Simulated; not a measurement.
YN, h-MgO type was relaxed with r2SCAN, strained in 2 ways (changes of length per length), its atoms relaxed again with r2SCAN, and run with PBE in a PAW code. Spin-unpolarised throughout. Whether this structure exists isn't addressed.

Isotropic -1.76 % on every length. Input:
```yaml
crystal:
  lattice:
    - [3.9481389292, 0.0, 0.0]
    - [-1.9740694646, 3.4191886103, 0.0]
    - [0.0, 0.0, 4.8179595083]
  atoms:
    - { symbol: "Y", position: [0.3333333333, 0.6666666667, 0.25] }
    - { symbol: "Y", position: [0.6666666667, 0.3333333333, 0.75] }
    - { symbol: "N", position: [0.6666666667, 0.3333333333, 0.25] }
    - { symbol: "N", position: [0.3333333333, 0.6666666667, 0.75] }
kpoints:
  mp_grid: { grid: [12, 12, 6] }
  band_path:
    path:
      - [0.0, 0.0, 0.0]
      - [0.5, 0.0, 0.0]
      - [0.3333333333, 0.3333333333, 0.0]
      - [0.0, 0.0, 0.5]
      - [0.5, 0.0, 0.5]
      - [0.3333333333, 0.3333333333, 0.5]
    npoints: 1
hamiltonian:
  xc: pbe
scf:
  occupations: { method: fermi_dirac, width: 0.02 }
  n_extra_bands: 5
output:
  forces: true
  stress: true
  eigenvalues: true
```

Main results, then levels in eV from the Fermi energy at the points of the path (names of the unstrained zone, bands numbered from 0):
```
Crystal: 4 atoms, lattice volume = 65.040 Å³
Basis set: ecut = 420 eV, 1289 PW (Γ)
Symmetry: 24 space group operations
Space group: P63/mmc (ITA 194)
k-points: 76 of 864
Free energy (F): -8471.705977 eV
Fermi energy:    10.727688 eV
--- Stress (GPa, compression-positive) ---
        8.445804       0.000000       0.000000
        0.000000       8.445804       0.000000
        0.000000       0.000000       9.469363
  P = ⅓ Tr σ = 8.7870 GPa (87.870 kbar)
```
```tsv
point	band_12	band_13	band_14	band_15	band_16	band_17	band_18
Γ	-2.382	-2.382	-1.476	-0.322	1.728	2.803	2.803
M	-1.612	-1.480	-1.304	-0.966	1.706	2.398	2.636
K	-1.749	-1.494	-1.494	-0.544	0.335	1.284	4.464
A	-2.792	-2.792	-2.792	-2.792	3.276	3.276	5.463
L	-2.294	-2.294	-1.487	-1.487	3.084	3.084	4.693
H	-2.061	-2.061	-1.670	-1.670	2.056	2.056	4.809
```

The PBE gap is indirect, 0.66 eV (Γ to K), below the direct gap of 0.88 eV at K. At this geometry PBE finds +8.79 GPa, compression counted positive: its own equilibrium volume is larger.

Biaxial -5.59 % in x and y, z held. These blocks change:
```yaml
crystal:
  lattice:
    - [3.7942161676, 0.0, 0.0]
    - [-1.8971080838, 3.2858875886, 0.0]
    - [0.0, 0.0, 4.9042747438]
  atoms:
    - { symbol: "Y", position: [0.3333333333, 0.6666666667, 0.25] }
    - { symbol: "Y", position: [0.6666666667, 0.3333333333, 0.75] }
    - { symbol: "N", position: [0.6666666667, 0.3333333333, 0.25] }
    - { symbol: "N", position: [0.3333333333, 0.6666666667, 0.75] }
```

```
Crystal: 4 atoms, lattice volume = 61.143 Å³
Basis set: ecut = 420 eV, 1205 PW (Γ)
Symmetry: 24 space group operations
Space group: P63/mmc (ITA 194)
k-points: 76 of 864
Free energy (F): -8471.258858 eV
Fermi energy:    11.439848 eV
--- Stress (GPa, compression-positive) ---
       25.793854       0.000000       0.000000
        0.000000      25.793854       0.000000
        0.000000       0.000000      10.077582
  P = ⅓ Tr σ = 20.5551 GPa (205.551 kbar)
```
```tsv
point	band_12	band_13	band_14	band_15	band_16	band_17	band_18
Γ	-2.469	-2.469	-1.590	-0.429	2.157	3.181	3.181
M	-1.914	-1.699	-1.028	-0.816	1.924	2.723	2.829
K	-1.747	-1.747	-1.390	-0.268	0.268	1.510	4.462
A	-2.852	-2.852	-2.816	-2.816	3.774	3.774	5.644
L	-2.251	-2.251	-1.195	-1.195	3.303	3.303	4.790
H	-2.024	-2.024	-1.315	-1.315	2.121	2.121	4.782
```

With PBE the gap is 0.54 eV and direct, at K. With the atoms held, the mean pressure is +20.56 GPa (compression positive).

Of two timed runs behind this (PBE single point; inputs of 4 atoms), the shorter needed 3.3 s of wall time and the longer 3.6 s, on 4 threads (processor not recorded). Launch command: `dft run input.yaml --threads 4 --pin off --max-ram 3686MiB --backend cpu --events-out ev --progress --plain --runs-dir out`. The program was a development build.
